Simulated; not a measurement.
MgZn2O3 (P3m1) at 2 levels of theory

One geometry, relaxed with PBE; plane waves with PAW potentials, scalar-relativistic. No spin polarisation. Gaps are the least over mesh and band path; pressure is positive in compression, and isn't given for hybrids.

```cif
data_structure
_symmetry_space_group_name_H-M 'P3m1'
_symmetry_Int_Tables_number 156
_cell_length_a 3.2676
_cell_length_b 3.2676
_cell_length_c 7.9645
_cell_angle_alpha 90.000
_cell_angle_beta 90.000
_cell_angle_gamma 120.000
_cell_volume 73.65
loop_
_atom_site_label
_atom_site_type_symbol
_atom_site_symmetry_multiplicity
_atom_site_Wyckoff_symbol
_atom_site_fract_x
_atom_site_fract_y
_atom_site_fract_z
_atom_site_occupancy
Mg1 Mg 1 b 0.33333 0.66667 0.33044 1
Zn1 Zn 1 a 0.00000 0.00000 0.00186 1
Zn2 Zn 1 c 0.66667 0.33333 0.66660 1
O1 O 1 a 0.00000 0.00000 0.25268 1
O2 O 1 c 0.66667 0.33333 0.91747 1
O3 O 1 b 0.33333 0.66667 0.58094 1
```

```
level  cutoff (eV)   k mesh  gap (eV)  pressure (GPa)
  PBE          420  12×12×4      1.24             0.0
```

Problem. What comes out on the same cell with HSE06?

Solution.
| level | cutoff (eV) | k mesh | gap (eV) | pressure (GPa) |
| --- | --- | --- | --- | --- |
| HSE06 | 420 | 6×6×4 | 2.89 | - |

The structure comes from a generated guess; another structure or a mixture of phases may lie lower.

Wall time of the runs with 6 atoms in the input, where recorded: PBE cell relaxation, 8.9 s; PBE single point, 33 s; HSE06 single point, 4.5 min. They ran on 4 threads of Arm Neoverse V2. This isn't a like-for-like benchmark. The hosts were shared, so the times are rough. The program was a development build.
